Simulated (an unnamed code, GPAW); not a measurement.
ZnCdS2: PBE in single-zeta orbitals, run from Python

These are simulated results from GPAW 26.7.0, not measurements. The cell was built from a prototype and was relaxed with r2SCAN in plane waves (unnamed code). It may be hypothetical. All runs are without spin polarisation.

It is trigonal, R3m (No. 160); conventional cell a = 3.967 Å, c = 19.698 Å, 22.37 Å³ an atom. Around Zn lie 4 S at 2.32–2.40 Å; around Cd lie 4 S at 2.50–2.53 Å; around S lie 3 Zn at 2.40 Å and 1 Cd at 2.53 Å; around S lie 1 Zn at 2.32 Å and 3 Cd at 2.50 Å.

The basis is minimal: single zeta, one radial function for each shell that the log's basis lists. It describes the filled bands fairly and the empty ones poorly.

run.py reads:

```python
import json
from ase import Atoms
from gpaw import GPAW, PW, FermiDirac

atoms = Atoms(['Zn', 'Cd', 'S', 'S'],
              cell=[[1.983579, 1.14522, 6.565918], [-1.983579, 1.14522, 6.565918], [-0.0, -2.290439, 6.565918]],
              scaled_positions=[[1.000213, 0.000213, 0.000213], [0.497995, 0.497995, 0.497995], [0.369437, 0.369437, 0.369437], [0.882355, 0.882355, 0.882355]],
              pbc=True)
calc = GPAW(mode='lcao', basis='sz(dzp)', h=0.2, xc='PBE', kpts={'size': (6, 6, 6), 'gamma': True},
            occupations=FermiDirac(0.02), maxiter=100, legacy_gpaw=True, txt='gpaw.txt')
atoms.calc = calc
res = {'energy': atoms.get_potential_energy(force_consistent=True)}
res['electrons'] = calc.get_number_of_electrons()
res['k'] = calc.get_ibz_k_points().tolist()
res['levels'] = [calc.get_eigenvalues(kpt=i).tolist() for i in range(len(res['k']))]
points = [[0.0, 0.0, 0.0], [-0.5, -0.5, -0.5], [-0.5, -0.186948, -0.813052], [-0.186948, 0.186948, -0.5], [0.0, 0.0, -0.5], [0.0, 0.343474, -0.343474], [-0.343474, 0.0, -0.656526], [-0.5, 0.0, -0.5]]
bands = calc.fixed_density(kpts=points, symmetry='off', txt='bands.txt')
res['points'] = [bands.get_eigenvalues(kpt=i).tolist() for i in range(len(points))]
json.dump(res, open('results.json', 'w'))
print('free energy (eV):', round(res['energy'], 5))
```

Command: `python run.py`.

The log gpaw.txt, trimmed of paths, versions and times, then the last line on the terminal. An iter line gives the energy in eV and the logarithms of the changes of orbitals (plane waves alone) and density (c: converged):

```
___ ___ ___ _ _ _
 |   |   |_  | | | |

 | | | | | . | | | |

 |__ |  _|___|_____|  26.7.0
 |___|_|

Input parameters:
  basis: sz(dzp)
  h: 0.2
  kpts: {gamma: True,
         size: (6, 6, 6)}
  maxiter: 100
  mode: lcao
  occupations: {fixmagmom: False,
                name: fermi-dirac,
                width: 0.02}
  xc: PBE

System changes: positions, numbers, cell, pbc, initial_charges, initial_magmoms

Initialize ...

species:
  Zn:
    name:    Zinc
    Z:       30.0
    valence: 12
    core:    18
    charge:  0.0  # [|e|]
    compensation charges:
      type: gauss
      rc: 0.37  # [Å]
      lmax: 2
    cutoffs:
      filter: 2.14  # [Å]
      core: 2.28  # [Å]
    projectors
    | kind |    occ | energy [eV] | rcut [Å] |

    |------|--------|-------------|----------|

    |   4s |  2.000 |      -5.977 |    1.286 |

    |   4p |  0.000 |      -1.117 |    1.270 |

    |   3d | 10.000 |     -10.142 |    1.180 |

    |    s |        |      21.234 |    1.286 |

    |    p |        |      26.095 |    1.270 |

    |    d |        |      17.070 |    1.180 |

    LCAO basis set for Zn:
      Name: sz(dzp)
      Number of radial functions: 3
      Number of spherical harmonics: 9
        l=0, rc=8.1562 Bohr: 4s-sz confined orbital
        l=1, rc=12.4062 Bohr: 4p-sz confined orbital
        l=2, rc=4.3594 Bohr: 3d-sz confined orbital
      Number of RI-basis functions 0

  Cd:
    name:    Cadmium
    Z:       48.0
    valence: 12
    core:    36
    charge:  0.0  # [|e|]
    compensation charges:
      type: gauss
      rc: 0.38  # [Å]
      lmax: 2
    cutoffs:
      filter: 2.12  # [Å]
      core: 2.62  # [Å]
    projectors
    | kind |    occ | energy [eV] | rcut [Å] |

    |------|--------|-------------|----------|

    |   5s |  2.000 |      -5.655 |    1.191 |

    |   5p |  0.000 |      -1.186 |    1.228 |

    |   4d | 10.000 |     -11.739 |    1.164 |

    |    s |        |      21.556 |    1.191 |

    |    p |        |      26.026 |    1.228 |

    |    d |        |      15.473 |    1.164 |

    LCAO basis set for Cd:
      Name: sz(dzp)
      Number of radial functions: 3
      Number of spherical harmonics: 9
        l=0, rc=8.5781 Bohr: 5s-sz confined orbital
        l=1, rc=12.6406 Bohr: 5p-sz confined orbital
        l=2, rc=4.9062 Bohr: 4d-sz confined orbital
      Number of RI-basis functions 0

  S:
    name:    Sulfur
    Z:       16.0
    valence: 6
    core:    10
    charge:  0.0  # [|e|]
    compensation charges:
      type: gauss
      rc: 0.24  # [Å]
      lmax: 2
    cutoffs:
      filter: 1.77  # [Å]
      core: 1.66  # [Å]
    projectors
    | kind |    occ | energy [eV] | rcut [Å] |

    |------|--------|-------------|----------|

    |   3s |  2.000 |     -17.254 |    0.974 |

    |   3p |  4.000 |      -7.008 |    0.979 |

    |    s |        |       9.957 |    0.974 |

    |    p |        |      20.203 |    0.979 |

    |    d |        |       0.000 |    0.900 |

    LCAO basis set for S:
      Name: sz(dzp)
      Number of radial functions: 2
      Number of spherical harmonics: 4
        l=0, rc=5.5156 Bohr: 3s-sz confined orbital
        l=1, rc=6.9375 Bohr: 3p-sz confined orbital
      Number of RI-basis functions 0

Reference energy: -222749.684784  # eV

Spin-paired calculation

Convergence criteria:
 Maximum [total energy] change in last 3 cyles: 0.0005 eV / valence electron
 Maximum integral of absolute [dens]ity change: 0.0001 electrons / valence electron
 Maximum integral of absolute [eigenst]ate change: 4e-08 eV^2 / valence electron
 Maximum number of scf [iter]ations: 100
 (Square brackets indicate name in SCF output, whereas a 'c' in
 the SCF output indicates the quantity has converged.)

Symmetries present (total): 2

  ( 1  0  0)  ( 0  1  0)
  ( 0  1  0)  ( 1  0  0)
  ( 0  0  1)  ( 0  0  1)

216 k-points: 6 x 6 x 6 Monkhorst-Pack grid + [1/12,1/12,1/12]
68 k-points in the irreducible part of the Brillouin zone
       k-points in crystal coordinates                weights
   0:     0.00000000    0.00000000    0.00000000          1/216
   1:     0.00000000    0.00000000    0.16666667          2/216
   2:     0.00000000    0.00000000    0.33333333          2/216
   3:     0.00000000    0.00000000    0.50000000          1/216
   4:     0.16666667   -0.16666667    0.00000000          2/216
   5:     0.16666667   -0.16666667    0.16666667          4/216
   6:     0.16666667   -0.16666667    0.33333333          4/216
   7:     0.16666667   -0.16666667    0.50000000          2/216
   8:     0.16666667    0.00000000   -0.33333333          4/216
   9:     0.16666667    0.00000000   -0.16666667          4/216
          ...
  67:     0.50000000    0.50000000    0.50000000          1/216

Wave functions: LCAO
  Diagonalizer: Serial LAPACK
  Atomic Correction: dense with blas
  Data-type: complex

Occupation numbers: Fermi-Dirac:
  width: 0.0200  # eV

Eigensolver
   LCAO using direct dense diagonalizer

Densities:
  Coarse grid: 16*16*16 grid
  Fine grid: 32*32*32 grid
  Total Charge: 0.000000

Density mixing:
  Method: separate
  Backend: msr1
  Linear mixing parameter: 0.05
  old densities: 10
  Width of damping distribution: 1.1
  Damping of long wavelength oscillations: 20

Hamiltonian:
  XC and Coulomb potentials evaluated on a 32*32*32 grid
  Using the PBE Exchange-Correlation functional
  Interpolation: tri-quintic (5. degree polynomial)
  Poisson solver: FastPoissonSolver using
    Stencil: 12*3+1=37 point O(h^6) finite-difference Laplacian
    FFT axes: [np.int64(0), np.int64(1), np.int64(2)]
    FST axes: []

XC parameters: PBE with 2 nearest neighbor stencil

Total number of cores used: 1

Number of atoms: 4
Number of atomic orbitals: 26
Number of bands in calculation: 26
Number of valence electrons: 36
Bands to converge: occupied
Positions:
   0 Zn     1.983579    1.145220    6.570114    ( 0.0000,  0.0000,  0.0000)
   1 Cd    -0.000000    0.000000    9.809383    ( 0.0000,  0.0000,  0.0000)
   2 S      0.000000    0.000000    7.277079    ( 0.0000,  0.0000,  0.0000)
   3 S     -0.000000    0.000001   17.380412    ( 0.0000,  0.0000,  0.0000)

Unit cell:
           periodic     x           y           z      points  spacing
  1. axis:    yes    1.983579    1.145220    6.565918    16     0.2115
  2. axis:    yes   -1.983579    1.145220    6.565918    16     0.2115
  3. axis:    yes   -0.000000   -2.290439    6.565918    16     0.2115

  Lengths:   6.953948   6.953948   6.953948
  Angles:   33.146986  33.146986  33.146989

Effective grid spacing dv^(1/3) = 0.2796

iter:   1    -6.560515        c
iter:   2    -6.526806        c -1.27
iter:   3    -6.377325        c -1.30
iter:   4    -6.373395        c -2.15
iter:   5    -6.373166c       c -2.84
iter:   6    -6.373152c       c -3.69
iter:   7    -6.373149c       c -4.14c

Converged after 7 iterations.

Energy contributions relative to reference atoms: (reference = -222749.684784)

Kinetic:        +67.091799
Potential:      -59.535572
External:        +0.000000
XC:             -19.445243
Entropy (-ST):   -0.000000
Local:           +5.515867
SIC:             +0.000000
--------------------------
Free energy:     -6.373149
Extrapolated:    -6.373149

Showing only first 2 kpts
 Kpt  Band  Eigenvalues  Occupancy
  0    16      3.86478    2.00000
  0    17      3.86484    2.00000
  0    18      5.16010    0.00000
  0    19      7.48205    0.00000

  1    16      3.36105    2.00000
  1    17      3.53298    2.00000
  1    18      6.42830    0.00000
  1    19      8.41800    0.00000

Fermi level: 4.47591

Gap: 1.295 eV
Transition (v -> c):
  (s=0, k=0, n=17, [0.00, 0.00, 0.00]) -> (s=0, k=0, n=18, [0.00, 0.00, 0.00])
No difference between direct/indirect transitions

free energy (eV): -6.37315
```

The gap in the log is over the mesh alone; results.json adds the listed points. PBE in single-zeta orbitals gives a gap of 1.30 eV. On the same cell, plane-wave PBE (unnamed code, 8×8×8 k points and the special points) gives a gap of 1.34 eV and r2SCAN a gap of 1.83 eV; on shared hosts these took about 14 and 34 core-seconds on the 4-atom cell. Semilocal gaps usually lie below measured ones.

The runs are scalar-relativistic, without spin-orbit coupling.
